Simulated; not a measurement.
Below is a relaxed structure of CaSnSe. The cell was found from a structure generator's guess, not taken from experiment.

All numbers below come from an electronic-structure code, DFT PBE, scalar-relativistic, plane waves, PAW. Cutoff 420 eV, Γ-centred mesh, Gaussian smearing, no spin polarisation.

```xyz
6
Lattice="5.1940 0.0000 0.0000 -2.5970 4.4981 0.0000 0.0000 0.0000 6.9870" Properties=species:S:1:pos:R:3 pbc="T T T"
Ca    0.0000    0.0000    0.0000
Ca    0.0000    0.0000    3.4935
Sn    0.0000    2.9987    1.7467
Sn    2.5970    1.4994    5.2402
Se    2.5970    1.4994    1.7467
Se    0.0000    2.9987    5.2402
```

Energies over the elements count from the elements' standard structures at the same level, with no fitted energy shifts. The references include grey tin.

**Question.** Find its symmetry and describe it.

**Answer.** P6_3/mmc (No. 194). Conventional cell: a = 5.194 Å, c = 6.987 Å. Around Ca lie 6 Se at 3.47 Å, 6 Sn at 3.47 Å and 2 Ca at 3.49 Å; Sn is surrounded by 3 Se at 3.00 Å, 6 Ca at 3.47 Å and 2 Se at 3.49 Å; Se has 3 Sn at 3.00 Å, 6 Ca at 3.47 Å and 2 Sn at 3.49 Å.

**Question.** How far does it lie from the elements in energy?

**Answer.** −0.46 eV/atom. Whether it is stable depends on the other phases of the system, which aren't compared here.

**Question.** Is it a metal?

**Answer.** Yes, bands cross the Fermi level on the 12×12×6 mesh.

**Question.** From what recipe could a structure generator have reached it?

**Answer.** One such recipe: 5-connected net, two elements alternating, guests in its cages (P6_3/mmc, No. 194). Other recipes can lead to the same cell.

The last run used a 12×12×6 mesh (in the run's order of axes) for its 6-atom cell and Gaussian smearing of 0.10 eV. The reference form of Se is held partly by dispersion forces, which this level lacks. A structure relaxed within its symmetry needn't be a true minimum.

Wall times with 6 atoms in the input, where recorded: PBE single point, 6.5 s; PBE cell relaxation (2 runs), 93 s to 5 min each. They ran on one thread of Arm Neoverse V1. Launch command: `dft run input.yaml --threads 1 --pin off --max-ram 2560MiB --backend cpu --events-out ev --progress --plain --runs-dir out`. Each time covers all that its run computed. The hosts were shared, so the times are rough. The program was a development build.
